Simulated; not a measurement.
Level of theory: DFT PBE, scalar-relativistic, plane waves, PAW. All cells share a 420 eV cutoff and Γ-centred k meshes spaced at most about 0.3 Å⁻¹ (about 0.25 or finer for metals, 2π included). No spin polarisation in the final relaxations.

Temperature and zero-point effects are left out.

Two forms of C were relaxed alike.

1.

```
CELL_PARAMETERS angstrom
-1.23079 1.23079 3.21806
1.23079 -1.23079 3.21806
1.23079 1.23079 -3.21806
ATOMIC_POSITIONS crystal
C 0.38767 0.38767 0.00000
C 0.75000 0.25000 0.50000
C 0.61233 0.61233 0.00000
```

2.

```
CELL_PARAMETERS angstrom
1.50877 -3.59100 0.00000
1.50877 3.59100 0.00000
0.00000 0.00000 2.58911
ATOMIC_POSITIONS crystal
C 0.50000 0.50000 0.00000
C 0.30189 0.99543 0.23628
C 0.69811 0.00457 0.23628
C 0.00457 0.69811 0.76372
C 0.99543 0.30189 0.76372
```

Problem. Which is lower in energy, and by how much?

Solution. Cell 1 is lower, by 101 meV/atom. Cell 1 has space group I-4m2 (No. 119), 6.5 Å³/atom and no gap on its mesh; cell 2 has space group C222 (No. 21), 5.6 Å³/atom and a gap of 3.32 eV. Counting all near atoms (those within 1.25 times the shortest such distance or 1.15 times the sum of covalent radii; a slash parts the counts of unlike sites), cell 1 has C 3/4 and cell 2 has C 4. The lower one is the more open, so pressure narrows the difference. In cell 1, around C on a site of symmetry 2mm lie 3 C at 1.45–1.52 Å; C on a site of symmetry -4m2 has 4 C at 1.52 Å. In cell 2, C on a site of symmetry 222 is surrounded by 4 C at 1.65 Å; C on a site of symmetry 1 has 2 C at 1.52 Å and 2 C at 1.63–1.65 Å. Both come from invented guesses. A third cell relaxed alike, in P6/mmm, lies 0.89 eV/atom below the lower of the two. The part of the Crystallography Open Database at hand lists C in space groups No. 58, 69, 71, 141, 166 and others; sharing a group (P6/mmm) doesn't make a cell the listed structure.

Kohn–Sham gaps at this level usually fall short of measured ones. Cells relaxed within their symmetry can be saddle points.

Cost: 3 of the runs behind this (PBE cell relaxation; inputs of 2 to 5 atoms) needed 12 s to 2.3 min of wall time each, on one thread of Arm Neoverse V1 or Intel Xeon Platinum 8488C (Sapphire Rapids). Launch command: `dft run input.yaml --threads 1 --pin off --max-ram 2560MiB --backend cpu --events-out ev --progress --plain --runs-dir out`. The hosts were shared with other jobs. The program was a development build.
